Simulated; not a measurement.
Free-standing sheet of Gd$_{2}$CBr$_{2}$, relaxed with PBE+U+D3(BJ):

```xyz
5
Lattice="3.7839 0.0000 0.0000 -1.8920 3.2770 0.0000 0.0000 0.0000 37.8490" Properties=species:S:1:pos:R:3 pbc="T T F"
Gd    0.0000    2.1847   18.3611
Gd    1.8920    1.0923   15.6389
C     0.0000    0.0000   17.0000
Br    1.8920    1.0923   20.3143
Br    0.0000    2.1847   13.6857
```

All runs: unnamed code, plane waves and PAW. First level: PBE+U+D3(BJ), scalar-relativistic. Settings: cutoff 420 eV, Γ-centred mesh 12×12×1 on the computed 5-atom cell, Gaussian smearing of 0.02 eV; U_eff Gd 6.00 eV on the f shells (Löwdin-orthogonalised atomic orbitals); collinear spin with starting moments 7.7 7.7 -0.2 0.0 0.0 μB. The sheet is isolated along c (Coulomb cut-off).

```
Band gap on the sampled k points                  : 0.41 eV
Least direct gap                                  : 0.44 eV
Ionisation potential from the Kohn-Sham band edge : 5.65 eV
Electron affinity from the Kohn-Sham band edge    : 5.25 eV
Moment                                            : 14.00 μB per cell
```

Problem. What does PBE+U+D3(BJ) with spin-orbit coupling give at the same atoms (12×12×1 mesh, 420 eV, moments along c)?

Solution. Band gap on the sampled k points 0.36 eV; least direct gap 0.40 eV; ionisation potential from the Kohn-Sham band edge 5.59 eV; electron affinity from the Kohn-Sham band edge 5.23 eV.

The easy axis wasn't searched, and levels with spin-orbit coupling depend on the moments' direction.

The sheet is a generated trial structure of the M2XT2 type, which may not exist. Gaps are read on the k points sampled, so a band crossing between them can be missed.

Spin-orbit coupling narrows the gap by 0.04 eV: against the vacuum the valence top moves by +0.06 eV and the conduction bottom by +0.01 eV.

Wall times with 5 atoms in the input: PBE+U+D3(BJ) single point, 98 s; PBE+U+D3(BJ) single point with spin-orbit coupling, 6.3 min. They ran on 8 threads of Arm Neoverse N1. Launch command: `dft run input.yaml --threads 8 --pin off --max-ram 14336MiB --backend cpu --events-out ev --progress --plain --runs-dir out`. Each time covers all that its run computed. The hosts were shared, so the times are rough. The program was a development build.
